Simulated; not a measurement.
This Li2S structure is the end of a relaxation. The cell was found from a structure generator's guess, not taken from experiment.

These are results of DFT PBE, scalar-relativistic, plane waves, PAW, not measurements. Cutoff 420 eV, Γ-centred mesh, Gaussian smearing, no spin polarisation.

```cif
data_structure
_symmetry_space_group_name_H-M 'P 1'
_symmetry_Int_Tables_number 1
_cell_length_a 12.2489
_cell_length_b 12.2489
_cell_length_c 12.2489
_cell_angle_alpha 109.471
_cell_angle_beta 109.471
_cell_angle_gamma 109.471
_cell_volume 1414.72
loop_
_atom_site_label
_atom_site_type_symbol
_atom_site_fract_x
_atom_site_fract_y
_atom_site_fract_z
_atom_site_occupancy
Li1 Li 0.17394 0.82606 0.00000 1
Li2 Li 0.34788 0.17394 0.17394 1
Li3 Li 0.50000 0.00000 0.00000 1
Li4 Li 0.17394 0.00000 0.82606 1
Li5 Li 0.82606 0.65212 0.82606 1
Li6 Li 0.50000 0.50000 0.50000 1
Li7 Li 0.65212 0.82606 0.82606 1
Li8 Li 0.82606 0.82606 0.65212 1
Li9 Li 0.00000 0.50000 0.00000 1
Li10 Li 0.17394 0.34788 0.17394 1
Li11 Li 0.82606 0.17394 0.00000 1
Li12 Li 0.00000 0.17394 0.82606 1
Li13 Li 0.00000 0.82606 0.17394 1
Li14 Li 0.17394 0.17394 0.34788 1
Li15 Li 0.82606 0.00000 0.17394 1
Li16 Li 0.00000 0.00000 0.50000 1
S1 S 0.31632 0.00000 0.00000 1
S2 S 0.68368 0.68368 0.68368 1
S3 S 0.00000 0.31632 0.00000 1
S4 S 0.00000 0.00000 0.31632 1
S5 S 0.00000 0.68368 0.00000 1
S6 S 0.31632 0.31632 0.31632 1
S7 S 0.68368 0.00000 0.00000 1
S8 S 0.00000 0.00000 0.68368 1
```

Energies over the elements count from the elements' standard structures at the same level, with no fitted energy shifts.

Problem. Find its symmetry and describe it.

Solution. Im-3m (No. 229). Conventional cell: a = 14.144 Å. Li on a site of symmetry mm2 is surrounded by 2 S at 2.26 Å; around Li on a site of symmetry -3m lie 2 S at 2.25 Å; S has 4 Li at 2.25–2.26 Å.

Problem. How far does it lie from the elements in energy?

Solution. −1.020 eV/atom. A negative formation energy is needed for stability but isn't enough: competing phases decide.

Problem. Is it a metal?

Solution. No, the gap on the 4×4×4 mesh is 3.57 eV.

Problem. From what recipe could a structure generator have reached it?

Solution. One such recipe: 4-connected net, bridging atoms on its edges (Im-3m, No. 229). Other recipes can lead to the same cell.

The last run used a 4×4×4 mesh for its 24-atom cell and Gaussian smearing of 0.02 eV. Kohn–Sham gaps at this level usually fall short of measured ones. The reference form of S is held partly by dispersion forces, which this level lacks. A structure relaxed within its symmetry needn't be a true minimum.

Wall time of the runs with 24 atoms in the input, where recorded: PBE single point, 24 s; PBE cell relaxation (2 runs), 2.1 to 2.9 min each. They ran on one thread of Intel Xeon Platinum 8375C (Ice Lake). Launch command: `dft run input.yaml --threads 1 --pin off --max-ram 2560MiB --backend cpu --events-out ev --progress --plain --runs-dir out`. The times give a sense of scale, and aren't a controlled comparison. The hosts were shared, so the times are rough. The program was a development build.
